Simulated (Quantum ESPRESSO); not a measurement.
Something may be wrong with this Quantum ESPRESSO 7.5 calculation of ReSe2.

The input pw.in:

```
&CONTROL
  calculation = 'scf'
  prefix = 'pwscf'
  outdir = './tmp'
  pseudo_dir = './pseudo'
  tprnfor = .true.
  disk_io = 'nowf'
/
&SYSTEM
  ibrav = 0
  nat = 3
  ntyp = 2
  ecutwfc = 45
  ecutrho = 360
  nbnd = 19
  occupations = 'smearing'
  smearing = 'gaussian'
  degauss = 0.00367493
  nspin = 2
  starting_magnetization(1) = 0.2
  starting_magnetization(2) = 0
  tot_magnetization = 3
  nosym = .true.
  tot_charge = 8
/
&ELECTRONS
  conv_thr = 1.2d-07
  electron_maxstep = 75
  mixing_beta = 0.3
  mixing_ndim = 12
/
ATOMIC_SPECIES
Re   186.2070 re_lda_v1.2.uspp.F.UPF
Se    78.9710 se_lda_v1.uspp.F.UPF
CELL_PARAMETERS angstrom
   1.9173994100    1.1070110600    5.7970205500
  -1.9173994100    1.1070110600    5.7970205500
   0.0000000000   -2.2140221300    5.7970205500
ATOMIC_POSITIONS crystal
Re     0.0000000000    0.0000000000    0.0000000000
Se     0.2520000000    0.2520000000    0.2520000000
Se     0.7480000000    0.7480000000    0.7480000000
K_POINTS automatic
3 3 3 0 0 0
HUBBARD {atomic}
U Re-5d 7.0
```

Potentials or basis: GBRV 1.5 LDA.

The run is started by

```bash
$ OMP_NUM_THREADS=1 pw.x -in pw.in > pw.out
```

pw.out:

```text
This program is part of the open-source Quantum ESPRESSO suite
     for quantum simulation of materials; please cite
         "P. Giannozzi et al., J. Phys.:Condens. Matter 21 395502 (2009);
         "P. Giannozzi et al., J. Phys.:Condens. Matter 29 465901 (2017);
         "P. Giannozzi et al., J. Chem. Phys. 152 154105 (2020);
     in publications or presentations arising from this work. More details at

     G-vector sticks info
     --------------------
     sticks:   dense  smooth     PW     G-vecs:    dense   smooth      PW
     Sum        2311    1161    351                57343    20333    3409

     Using Slab Decomposition

     bravais-lattice index     =            0
     lattice parameter (alat)  =      11.7266  a.u.
     unit-cell volume          =     498.2155 (a.u.)^3
     number of atoms/cell      =            3
     number of atomic types    =            2
     number of electrons       =        19.00 (up:  11.00, down:   8.00)
     number of Kohn-Sham states=           19
     kinetic-energy cutoff     =      45.0000  Ry
     charge density cutoff     =     360.0000  Ry
     scf convergence threshold =      1.2E-07
[... 156 lines left out ...]
     Tr[ns(  1)] (up, down, total) =   4.62767  3.58636  8.21404
     Atomic magnetic moment for atom   1 =   1.04131
     SPIN  1
     eigenvalues:
       0.907  0.914  0.914  0.947  0.947
     eigenvectors (columns):
       1.000 -0.001 -0.000  0.001 -0.000
       0.000  0.687 -0.490  0.480 -0.240
      -0.001 -0.489 -0.688 -0.242 -0.479
      -0.000 -0.311 -0.436  0.378  0.755
       0.001  0.438 -0.310 -0.754  0.379
     occupation matrix ns (before diag.):
       0.907  0.000  0.000  0.000 -0.000
       0.000  0.923  0.000  0.000 -0.015
       0.000  0.000  0.923 -0.015  0.000
       0.000  0.000 -0.015  0.937  0.000
      -0.000 -0.015  0.000  0.000  0.937
     SPIN  2
     eigenvalues:
       0.004  0.880  0.880  0.911  0.911
     eigenvectors (columns):
       1.000 -0.000  0.000 -0.000 -0.000
       0.000  0.792 -0.092  0.295 -0.527
       0.000 -0.092 -0.791  0.528  0.295
       0.000 -0.070 -0.601 -0.695 -0.389
       0.000  0.599 -0.070 -0.389  0.696
     occupation matrix ns (before diag.):
       0.004 -0.000 -0.000 -0.000 -0.000
      -0.000  0.891 -0.000  0.000 -0.015
      -0.000 -0.000  0.891 -0.015  0.000
      -0.000  0.000 -0.015  0.900 -0.000
      -0.000 -0.015  0.000 -0.000  0.900

     Number of occupied Hubbard levels =    8.2140

     negative rho (up, down):  4.398E-02 3.349E-02

     total energy              =    -275.37834984 Ry
     estimated scf accuracy    <      33.51010689 Ry
[... 268 lines left out ...]
     iteration # 24     ecut=    45.00 Ry     beta= 0.30
     Davidson diagonalization with overlap
     ethr =  2.84E-05,  avg # of iterations =  1.0
```

Task: Diagnose the run.

Result: The calculation hadn't finished when its time ran out. The input holds a flaw that was put in on purpose: far too large a charge (tot_charge = 8).

Cost: the LDA+U single point behind this (3 atoms in its input) was stopped at its time limit after 3.3 min of wall time on one thread of Arm Neoverse V1. The host was shared with other jobs, which can slow a run.
